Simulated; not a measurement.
Here is a calculation.

Contents of input.yaml:

```yaml
crystal:
  lattice:
    - [3.02465, 0.0, 0.0]
    - [-1.51232, 2.61942, 0.0]
    - [0.0, 0.0, 4.83839]
  atoms:
    - { symbol: Ti, position: [0.33333, 0.66667, 0.75933] }
    - { symbol: Ti, position: [0.66667, 0.33333, 0.24067] }
    - { symbol: C, position: [0.0, 0.0, 0.0] }
hamiltonian:
  xc: { exchange: pbe, correlation: pbe, exx: { coeff: 0.25, omega: 0.4 } }
  pseudopotentials: { kind: paw }
kpoints:
  mp_grid: { grid: [5, 5, 3] }
scf:
  occupations: { method: fermi_dirac, width: 0.05 }
output:
  forces: true
  stress: true
  eigenvalues: true
```

Potentials or basis: built-in PAW.

Command:

```console
$ dft run input.yaml --threads 2 --pin off --max-ram 5632MiB --backend cpu --events-out ev --progress --plain --runs-dir out
```

(1) What does it give for the band gap on the k mesh?

(2) What does it give for the pressure?

(3) What does it give for the largest force?

## Answers

(1) none (metal or under the smearing width).

(2) 3.4 GPa.

(3) 0.214 eV/Å.

Caveat: the k mesh is coarse (spacing up to 0.48 Å⁻¹), so the values aren't converged, least of all with exact exchange; the PAW data sets come from PBE, with cores solved anew for the run's functional, which leaves a small shift of forces and pressure; the thresholds are loose for stress.

Cost: a run of the calculation behind this (3 atoms in its input) took 11 s of wall time on 2 threads of Arm Neoverse V2, with a peak memory of 0.72 GiB. The host was shared with other jobs. The program was a development build.
